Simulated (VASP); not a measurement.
## VASP 6.6.1 run: SnS2

INCAR

```
NSW = 0
LREAL = .FALSE.
ENCUT = 520
NELM = 120
ISIF = 2
LCHARG = .FALSE.
IBRION = -1
MAGMOM = -2 2 -2
EDIFF = 1E-7
PREC = Single
NBANDS = 20
SIGMA = 0.01
GGA = CA
LWAVE = .FALSE.
LASPH = .TRUE.
ISMEAR = 0
ISPIN = 2
```

KPOINTS

```
KPOINTS created by Atomic Simulation Environment
0
Gamma
12 12 4
0 0 0
```

POSCAR

```
Sn S
 1.0000000000000000
     3.6607548093737390   -0.0000000000288034    0.0000000000000000
    -1.8303774046619250    3.1703066619581199    0.0000000000000000
     0.0000000000000000    0.0000000000000000    5.9617808852030487
 Sn  S
   1   2
Cartesian
  0.0000000000000000 -0.0000000000000000 -0.0000000000000000
  0.0000000000166299  2.1135377746291453  1.4641569522112923
  1.8303774046951846  1.0567688873001710  4.4976239329917567
```

The recommended LDA PAW datasets give the neutral cell 26 valence electrons.

Command

```
mpirun -np 1 vasp_std
```

OSZICAR

```
N       E                     dE             d eps       ncg     rms          rms(c)
DAV:   1     0.213813846043E+03    0.21381E+03   -0.12349E+04  5676   0.154E+03
DAV:   2     0.114557559289E+02   -0.20236E+03   -0.19407E+03  5968   0.404E+02
DAV:   3    -0.129161654048E+02   -0.24372E+02   -0.23897E+02  6700   0.119E+02
DAV:   4    -0.138384102182E+02   -0.92224E+00   -0.92046E+00  6828   0.243E+01
DAV:   5    -0.138646555703E+02   -0.26245E-01   -0.26243E-01  7884   0.419E+00    0.149E+01
DAV:   6    -0.148608367950E+02   -0.99618E+00   -0.19016E+00  7728   0.119E+01    0.700E+00
DAV:   7    -0.150689467336E+02   -0.20811E+00   -0.41337E-01  6512   0.478E+00    0.423E+00
DAV:   8    -0.150573923058E+02    0.11554E-01   -0.52826E-02  7500   0.140E+00    0.169E+00
DAV:   9    -0.150547449960E+02    0.26473E-02   -0.91059E-03  6364   0.728E-01    0.590E-01
DAV:  10    -0.150547769451E+02   -0.31949E-04   -0.13138E-03  7128   0.307E-01    0.142E-01
DAV:  11    -0.150548046740E+02   -0.27729E-04   -0.24634E-04  6648   0.104E-01    0.670E-02
DAV:  12    -0.150548087199E+02   -0.40459E-05   -0.36720E-05  7652   0.466E-02    0.294E-02
DAV:  13    -0.150548097168E+02   -0.99688E-06   -0.33936E-06  6296   0.139E-02    0.109E-02
DAV:  14    -0.150548099816E+02   -0.26479E-06   -0.70818E-07  6536   0.675E-03    0.360E-03
DAV:  15    -0.150548100167E+02   -0.35106E-07   -0.10358E-07  4156   0.250E-03
   1 F= -.15054810E+02 E0= -.15054810E+02  d E =-.541688E-28  mag=     0.0000
```

It converged. Results: pressure -1.7 GPa; largest force 0.04 eV/Å; magnetic moment of the cell 0.00 μB.

On sound settings LDA gives a gap of 1.33 eV on its mesh and a pressure of -1.7 GPa for the intended cell.

The run took about 2.7 min on one core of a shared host (Intel Xeon Platinum 8488C) and held 0.23 GiB at most.
